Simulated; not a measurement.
Ta started on a Sr site in cubic perovskite SrTiO3, 40 atoms, charge +3

All numbers come from an electronic-structure code (PAW, plane waves, no spin–orbit coupling) at the single k point (¼, ¼, ¼) without its symmetry partners. The atoms were relaxed with PBEsol in a fixed cell; other functionals are single points on those atoms unless said otherwise. The valence top and gap of the host come from its small cell on a dense mesh, with the band extrema sought between the mesh points, lined up by the mean potential, PBEsol gap 1.85 eV, HSE06 gap 3.37 eV. The charge correction uses an assumed dielectric constant of 300.

Cell: a = 7.783 Å, b = 7.783 Å, c = 7.783 Å, α = 90.00°, β = 90.00°, γ = 90.00°.

Nearest atoms after relaxation, from the placed atom (for vacancies from the middle of the vacant sites): O at 2.12 Å, O at 2.13 Å, O at 2.13 Å, O at 2.16 Å, O at 2.17 Å, O at 2.17 Å, O at 2.20 Å, O at 2.20 Å.

Chemical potentials μ are those of reference phases of the elements at zero temperature by the same functional (the usual solids, diamond for C, grey Sn, and the molecules H2, N2, O2, F2, Cl2, Br2 and S8).

| functional | E(defect) − E(host) − Σ nμ + q·E_VBM (eV) | monopole (eV) | alignment (eV) | formation energy at E_F = VBM (eV) | moment (μB) | wall time, shared host |
| --- | --- | --- | --- | --- | --- | --- |
| PBEsol | -2.67 | 0.08 | 1.29 | -1.30 | 0 (no spin) | 26 s on NVIDIA H100 (relaxation) |

Estimate the formation energy and moment that HSE06 gives on these atoms.

-4.12 eV at E_F = VBM (-5.50 eV before the monopole term 0.08 eV and the alignment 1.30 eV), moment 0 (no spin).

How does the monopole term follow by hand for this cubic cell?

q²·α·e²/(4πε₀)/(2εL) with the Madelung constant α = 2.837 and e²/4πε₀ = 14.40 eV·Å: 9 × 2.837 × 14.40 / (2 × 300 × 7.783) = 0.08 eV.

HSE06 one-electron levels near the gap (the ten most localised at most), from the host's valence top, not corrected for the charge's images:

| level (eV) | spin | filling | atoms sharing it | element of the atom with most weight |
| --- | --- | --- | --- | --- |
| 3.33 | both | 0.00 | 7.9 | Ta |
| 3.59 | both | 0.00 | 10.8 | Ta |

All elements are taken at their own reference at once; growth conditions shift these energies, within the limits that competing phases set.

The ideal cubic host may itself distort, and that gain is in these energies.

The runs had no spin; a d shell or close levels can favour a state with a moment.

One k point and a cell of this size can leave errors of several tenths of an eV in such numbers.
